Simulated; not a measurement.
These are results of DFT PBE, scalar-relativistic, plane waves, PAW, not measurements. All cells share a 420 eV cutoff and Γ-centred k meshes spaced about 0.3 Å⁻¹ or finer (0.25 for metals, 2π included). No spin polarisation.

These relaxed cells of Mg₂BeS₃ both derive from the zinc-blende structure, more or less distorted, and differ in how Mg and Be are arranged on its sites.

Cell 1.

```xyz
12
Lattice="3.3034 -5.8073 0.0000 3.3034 5.8073 0.0000 -2.0217 0.0000 6.2105" Properties=species:S:1:pos:R:3 pbc="T T T"
Mg    2.2840    0.9837    3.1066
Mg    3.2948   -0.9837    0.0014
Mg    1.2857    2.9985    6.2067
Mg    2.2965   -2.9985    3.1015
Be    1.2720   -4.9090    6.1787
Be    2.2828    4.9090    3.0735
S    -0.0002    0.7630    2.1494
S     2.5421    0.9917    5.5441
S    -1.0111   -0.7630    5.2546
S     3.5529   -0.9917    2.4389
S     3.2714    3.1322    2.4327
S     2.2606   -3.1322    5.5379
```

Cell 2.

```xyz
6
Lattice="-1.8932 5.7502 2.7471 1.8932 -5.7502 2.7471 1.8932 5.7502 -2.7471" Properties=species:S:1:pos:R:3 pbc="T T T"
Mg    1.8932   -1.8598    2.7379
Mg    1.8932    1.8598    2.7379
Be    0.0000    0.0000    5.4610
S     0.0000    1.7496    4.2705
S     1.8932    4.0006    1.5234
S     1.8932    0.0000    1.1256
```

Question: Which ordering is lower in energy, and by how much?

Answer: Cell 1 (Cc) is lower; cell 2 (Imm2) lies 9 meV/atom higher. Cell 1, 19.9 Å³/atom, gap 3.44 eV on its mesh: around Mg on its first site lie 4 S at 2.44–2.49 Å; around Mg on its second site lie 4 S at 2.44–2.47 Å; Be has 4 S at 2.13–2.19 Å; S on its first site has 2 Be at 2.16–2.19 Å and 2 Mg at 2.47–2.49 Å; 2 more sites not described. Cell 2, 19.9 Å³/atom, gap 3.37 eV on its mesh: Mg is surrounded by 4 S at 2.44–2.46 Å; around Be lie 4 S at 2.12–2.22 Å; S on a site of symmetry m is surrounded by 1 Be at 2.12 Å and 3 Mg at 2.44–2.46 Å; S on a site of symmetry mm2 has 2 Be at 2.22 Å and 2 Mg at 2.46 Å. Another cell of the search lies lower still, by 19 meV/atom.

Kohn–Sham gaps at this level usually fall short of measured ones. With atoms moved at random, cell 1 and cell 2 came back. Other orderings may lie lower.

Timing: 3 of the runs behind this (PBE cell relaxation; inputs of 6 to 12 atoms) took 91 s to 1.7 min of wall time each, on one thread of Intel Xeon Platinum 8259CL (Skylake/Cascade Lake). Launch command: `dft run input.yaml --threads 1 --pin off --max-ram 2560MiB --backend cpu --events-out ev --progress --plain --runs-dir out`. The hosts were shared, and the program was a development build.
